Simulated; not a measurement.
input.yaml

```yaml
crystal:
  lattice:
    - [0.0, 2.3026986315, 2.3026986315]
    - [2.3026986315, 0.0, 2.3026986315]
    - [2.3026986315, 2.3026986315, 0.0]
  atoms:
    - { symbol: Co, position: [0.0, 0.0, 0.0], spin: 1.7 }
    - { symbol: Co, position: [0.5, 0.5, 0.5], spin: -1.7 }
hamiltonian:
  xc: rpbe
  pseudopotentials:
    kind: paw
    paw:
      Co: "pseudopotentials/Co.paw"
basis:
  ecutwfc: 420
  fft_grid_basis: typed
kpoints:
  mp_grid: { grid: [19, 19, 19], shift: [0, 0, 0] }
magnetization:
  spin_polarized: true
scf:
  occupations: { method: fermi_dirac, width: 0.05 }
```

Terminal output

```
Engine: dft, x86_64-unknown-linux-gnu
Pseudopotentials: kind: paw
Pseudopotential: Co, paw, valence charge 17, recommended cutoff 420 eV (normal) 
Functional definition: RPBE
  parameter kappa = 0.804
  parameter beta = 0.06672455060314922
  exchange = rpbe_x(kappa = kappa, mu = beta*pi^2/3)
  correlation = pbe_c(beta = beta)
Crystal: 2 atoms, lattice volume = 24.420 Å³
Basis set: ecut = 420 eV, 531 PW (Γ)
Bands: 23, of which v1, the nominal top of the filled ones, is band 17 counted from 1 (16 counted from 0)
Symmetry: 48 space group operations
Space group: Fm-3m (ITA 225), of the structure as read, at distance tolerance 2.9e-5 Å
Magnetic group: BNS 225.121 (UNI 1623), of the structure as read, at distance tolerance 2.9e-5 Å
k-points: 220 of 6859
Non-local potential: Co, projectors of the file, l = 0: 3, l = 1: 2, l = 2: 3, l = 3: 1
PAW form: soft (Blöchl's): semilocal exchange-correlation on the pseudo side does not see the compensation charge
PAW frozen core: Co, regenerated for the run's functional, and the local potential with it (the file was generated under x = pbe(κ = 0.804, μ = 0.2195149727645171), c = pbe(β = 0.06672455060314922))
PAW one-centre angular grid: Co, 590 points (default); XC on 64 Gauss nodes
Initial density: superposition of atomic densities (chi_scale 0.1, normalization cell)
Starting moments: Σ|m| = 3.4 μB on 2 of 2 sites
Starting magnetic order: antiferromagnet; a translation exchanges its spin sublattices: spin-degenerate at every k-point
Initial wavefunctions: pseudopotential atomic-orbital guess
Functional: x = rpbe, c = pbe(β = 0.06672455060314922)
iter 1 solved again at ethr=2.46e-3 eV; its pass at ethr=3.10e-3 eV (dr2=8.38e-1 eV) is discarded
SCF iter   1: F=—  HF=-10258.386394 eV  |F-HF|=—  |Δ(HF+E_count)|=         —  Δρ=1.04e-1 (↑1.04e-1 ↓1.04e-1)  dr2=8.38e-1  dr2_m=2.09e0  M=0.000 μB ∫|m|=1.815 μB  β_m=0.30  ethr=2.46e-3  ⟨swp⟩=1.0  Hψ=26229  notcnv=0
Mixer restart at iter 1: flushing history
spin=Collinear: Kerker preconditioning applied to the charge; magnetization (m = ρ↑ − ρ↓) channel mixes plain (no charge-response kernel on spin).
SCF iter   2: F=—  HF=-10258.317186 eV  |F-HF|=—  |Δ(HF+E_count)|=   6.92e-2  Δρ=8.49e-2 (↑8.49e-2 ↓8.49e-2)  dr2=1.26e-2  dr2_m=1.61e0  M=0.000 μB ∫|m|=1.561 μB  β_m=0.65  ethr=2.46e-3  ⟨swp⟩=2.9  Hψ=8095  notcnv=0
...
spin=Collinear: Kerker preconditioning applied to the charge; magnetization (m = ρ↑ − ρ↓) channel mixes plain (no charge-response kernel on spin).
SCF iter   2: F=-10260.525566 eV  HF=-10260.525566 eV  |F-HF|=1.46e-8  |Δ(HF+E_count)|=   1.88e-9  Δρ=7.96e-6 (↑1.92e-6 ↓7.96e-6)  dr2=1.65e-8  dr2_m=2.41e-9  M=3.660 μB ∫|m|=3.824 μB  ethr=2.97e-11  ⟨swp⟩=2.2  Hψ=20015  notcnv=0
SCF 3 converged in 2 iterations: F = -10260.525566 eV  dr2 = 1.65e-8
WARN: the starting moments were not kept: 1 of 2 ended reversed and 1 kept their direction, counting a site from 0.1 of the cell's largest site moment. The largest reversed, site 1 (counted from 0, in the order of the report's site_moments_mub), started with -1.7 μB and closes at +1.8e0 μB in its sphere. The starting moments cancel, and the net magnetisation is 3.7e0 μB in size, over 0.1 of its absolute magnetisation of 3.8e0 μB. The SCF closed on another magnetic arrangement than the starting moments describe; that does not show which of the two is lower. This SCF took its magnetisation from a saved state (the deck's checkpoint.read, a session's seed or a resume), or from the single point or search that the run made first, and not from the starting moments. Where the run's atoms have moved since that state, how it is taken is a key of its own (checkpoint.density_extrapolation: follow_atoms, where typed, takes the whole of its magnetisation to them with its atoms, but for some exceptions; the density_extrapolation keyword of a session's seed is the same key). To be rid of a resumed run's state, run its deck in a fresh run directory. To be rid of the state of a single point that the run made first, give starting moments in the input or, where a deck that gives them still makes one, type scf.lower_state_search: off. To try another start, run it without that state.
SCF converged after 2 iterations
Magnetization: 3.6598 μB (18.8299 up, 15.1701 down)
Absolute magnetization: 3.8237 μB (∫|ρ↑−ρ↓|, with the PAW one-centre terms)
Spin contamination: 0.0450 ħ² per cell (⟨S²⟩ above its minimum at these occupations)
Per-site moments (μB) at R_I (Å): [(1.84800321658671, 0.94986318549375), (1.8480522133019774, 0.94986318549375)]
Free energy (F): -10260.525566 eV
Harris-Foulkes:  -10260.525566 eV  (|F-HF|=1.46e-8)
Internal energy: -10260.499491 eV  (E = F + TS)
E sigma→0 (E₀):  -10260.512529 eV
Entropy (-TS):   -0.026076 eV (-13.038 meV/atom)
Fermi energy:    16.623526 eV
--- Per-component energies (eV) ---
  E_band       = -566.496063
  E_kinetic    = 907.634066
  E_local      = -6190.496928  (includes V_loc(G=0)·N_el)
  E_nonlocal   = 914.528914
  E_hartree    = 2598.654764
  E_xc         = -316.831621
  E_vxc        = -408.075988  (∫ρ·V_xc dr)
  E_paw        = -3046.257542  (= ΣΔE_a)
  E_vpaw       = -987.395607  (= ΣTr[D̂ρ^β])
  E_aug_tail   = 0.000140  (compensation charges beyond the density's cutoff)
  E_ewald      = -5127.638645
  E_core_change = -0.092639  (= ΣΔE_core)
  E_smearing   = -0.026076  (= −TS)
  E_closure    = 0.000000  (closes the sum)
  Σ components = -10260.525566   (vs F -10260.525566, Δ=0.00e0)
--- Band table (eV; the first three rows and the last of 440) ---
  k-point 0 ↑: bands = ["-79.8949", "-79.7535", "-43.1698", "-43.1698", "-43.1698", "-42.8856", "-42.8856", "-42.8856", "8.0285", "12.0720", "12.0720", "12.1899", "12.1899", "12.1899", "15.4949", "15.4949", "15.4949", "16.7482", "16.7482", "28.5004", "28.5004", "28.5004", "29.6372"]
  k-point 1 ↑: bands = ["-79.8939", "-79.7541", "-43.1682", "-43.1679", "-43.1679", "-42.8880", "-42.8876", "-42.8876", "8.0925", "12.0932", "12.0932", "12.1880", "12.2154", "12.2154", "15.4747", "15.4793", "15.4793", "16.7007", "16.7007", "27.9390", "28.4837", "28.4837", "29.5905"]
  k-point 2 ↑: bands = ["-79.8910", "-79.7569", "-43.1635", "-43.1624", "-43.1624", "-42.8949", "-42.8936", "-42.8936", "8.2831", "12.1565", "12.1565", "12.1835", "12.2909", "12.2909", "15.4166", "15.4324", "15.4324", "16.5617", "16.5617", "26.5919", "28.4403", "28.4403", "29.6719"]
  k-point 219 ↓: bands = ["-77.6020", "-77.5986", "-41.0718", "-41.0655", "-40.8702", "-40.8378", "-40.6476", "-40.6425", "13.3671", "13.5724", "13.8001", "13.8967", "15.2146", "15.5785", "16.6069", "16.6819", "17.3348", "17.4233", "18.8616", "19.0132", "21.6018", "21.8038", "32.7813"]
```

Command:

```sh
dft run input.yaml --threads 2 --pin off --max-ram 5120MiB --backend cpu --events-out ev --progress --plain --runs-dir out
```

On 2 threads of Intel(R) Xeon(R) 6975P-C (Granite Rapids) (shared host) this took about 39 s of wall time and 72 s of CPU time.
